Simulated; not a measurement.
Method: DFT PBE, scalar-relativistic, plane waves, PAW. All cells share a 420 eV cutoff and Γ-centred k meshes spaced at most about 0.3 Å⁻¹ (about 0.25 or finer for metals, 2π included). No spin polarisation.

These are static total energies at zero pressure.

Problem. Order these relaxed structures of In4Ru by energy, lowest first, with the energy over the lowest of them.
A. Space group I4/mmm (No. 139), tetragonal, a = 3.232 Å, c = 22.119 Å. Around In on its first site lie 4 In at 3.23 Å and 8 In at 3.44–3.54 Å; In on its second site has 4 Ru at 2.80 Å, 5 In at 3.23 Å and 4 In at 3.44 Å; Ru has 8 In at 2.80 Å and 4 Ru at 3.23 Å.
B. Space group Pm-3m (No. 221), cubic, a = 5.204 Å. In on a site of symmetry m-3m has 12 In at 3.68 Å; In on a site of symmetry 4/mmm has 2 Ru at 2.60 Å and 12 In at 3.68 Å; around Ru lie 6 In at 2.60 Å.
C. Space group F-43m (No. 216), cubic, a = 8.063 Å. In is surrounded by 6 In at 2.85 Å and 3 Ru at 3.34 Å; Ru has 12 In at 3.34 Å.
D. Space group P-43m (No. 215), cubic, a = 5.181 Å. Around In lies 1 Ru at 2.57 Å; Ru has 4 In at 2.57 Å.

Solution. A (0 meV/atom), B (19 meV/atom), D (418 meV/atom), C (664 meV/atom). Counting all near atoms (those within 1.25 times the shortest distance at each site; a plus sign parts nearer from farther groups; a slash parts the counts of unlike sites): A has In 12/4+9, Ru 8+4; B has In 2/12+8, Ru 6; D has In 1+3, Ru 4; C has In 6+3, Ru 12. All come from invented guesses. The lowest form computed isn't among them: it has space group Im-3m (No. 229), 24.7 Å³/atom and lies 94 meV/atom below the best shown. Even the lowest of the cells shown lies +0.07 eV/atom against the elements.

The k mesh leaves some 4 meV/atom of noise in the energy of each metallic cell. Cells relaxed within their symmetry can be saddle points. Some candidate types were left out of the draw beforehand, so a known form may be missing.
